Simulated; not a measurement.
BaO, CsCl type was relaxed with 5 functionals, cell and atoms free, the symmetry of the start kept (meshes: PBE 8×8×8, r2SCAN 8×8×8, PBEsol 8×8×8, LDA 8×8×8, HSE06 6×6×6). All values are calculated for a non-magnetic cell, which may be hypothetical.

The PBE result:
```
Ba O
1.0
     3.33952    0.00000    0.00000
     0.00000    3.33952    0.00000
     0.00000    0.00000    3.33952
Ba O
1 1
Cartesian
  0.0000 0.0000 0.0000
  1.6698 1.6698 1.6698
```

Space group Pm-3m (No. 221), cubic; conventional cell a = 3.340 Å, 18.62 Å³ an atom. Ba is surrounded by 8 O at 2.89 Å; O is surrounded by 8 Ba at 2.89 Å.

**Question.** What lattice does HSE06 give?

**Answer.** a = 3.308 Å; the volume differs by -2.8 % from PBE's. Ba has 8 O at 2.86 Å; O has 8 Ba at 2.86 Å.

**Question.** How does the cell change with LDA?

**Answer.** a = 3.238 Å; the volume differs by -8.8 % from PBE's. Ba is surrounded by 8 O at 2.80 Å; O is surrounded by 8 Ba at 2.80 Å.

**Question.** Held at the r2SCAN cell, what mean stress do LDA and PBE find, and does its sign point to their own minimum?

**Answer.** Yes. LDA -6.15 GPa, and its relaxed volume is -7.1 % from r2SCAN's; PBE +1.46 GPa, and its relaxed volume is +1.9 % from r2SCAN's. Compression counts positive, so a positive stress asks for a larger cell.

Wall time of the runs with 2 atoms in the input: PBE band structure, 4.6 s; LDA single point, 6.5 s; LDA relaxation, 17 s; PBE relaxation, 20 s; r2SCAN relaxation, 24 s; PBEsol relaxation, 31 s; HSE06 relaxation, 5.2 min. They ran on 2 threads (processor not recorded). Each time covers all that its run computed. The program was a development build.
